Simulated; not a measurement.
## Ga2As3 (P3m1) at 2 levels of theory

One geometry, relaxed with PBE; plane waves with PAW potentials, scalar-relativistic. No spin polarisation. Gaps are the least over mesh and band path; pressure is positive in compression.

```cif
data_structure
_symmetry_space_group_name_H-M 'P3m1'
_symmetry_Int_Tables_number 156
_cell_length_a 4.0308
_cell_length_b 4.0308
_cell_length_c 16.6126
_cell_angle_alpha 90.000
_cell_angle_beta 90.000
_cell_angle_gamma 120.000
_cell_volume 233.75
loop_
_atom_site_label
_atom_site_type_symbol
_atom_site_symmetry_multiplicity
_atom_site_Wyckoff_symbol
_atom_site_fract_x
_atom_site_fract_y
_atom_site_fract_z
_atom_site_occupancy
Ga1 Ga 1 a 0.00000 0.00000 0.44780 1
Ga2 Ga 1 b 0.33333 0.66667 0.64829 1
Ga3 Ga 1 b 0.33333 0.66667 0.04688 1
Ga4 Ga 1 c 0.66667 0.33333 0.24711 1
As1 As 1 c 0.66667 0.33333 0.39764 1
As2 As 1 a 0.00000 0.00000 0.59840 1
As3 As 1 b 0.33333 0.66667 0.79904 1
As4 As 1 a 0.00000 0.00000 0.99019 1
As5 As 1 b 0.33333 0.66667 0.19709 1
As6 As 1 c 0.66667 0.33333 0.86856 1
```

```
level  cutoff (eV)   k mesh  gap (eV)  pressure (GPa)
  PBE          420  12×12×2      0.17             0.0
```

Question: What comes out on the same cell with r2SCAN?

Answer:
```csv
level,cutoff (eV),k mesh,gap (eV),pressure (GPa)
r2SCAN,500,12×12×2,0.36,-2.5
```

The cell holds layers, chains or molecules and no dispersion correction was added, so their binding is poorly described.

The structure comes from a proposed guess; another structure or a mixture of phases may lie lower.

Wall-clock times with 10 atoms in the input, where recorded: PBE cell relaxation (2 runs), 34 s to 5.2 min each; PBE single point, 4.5 min; r2SCAN single point, 7.3 min. They ran on one thread of Intel Xeon 6975P-C (Granite Rapids). Launch command: `dft run input.yaml --threads 1 --pin off --max-ram 2560MiB --backend cpu --events-out ev --progress --plain --runs-dir out`. This isn't a like-for-like benchmark. The hosts were shared, so the times are rough. The program was a development build.
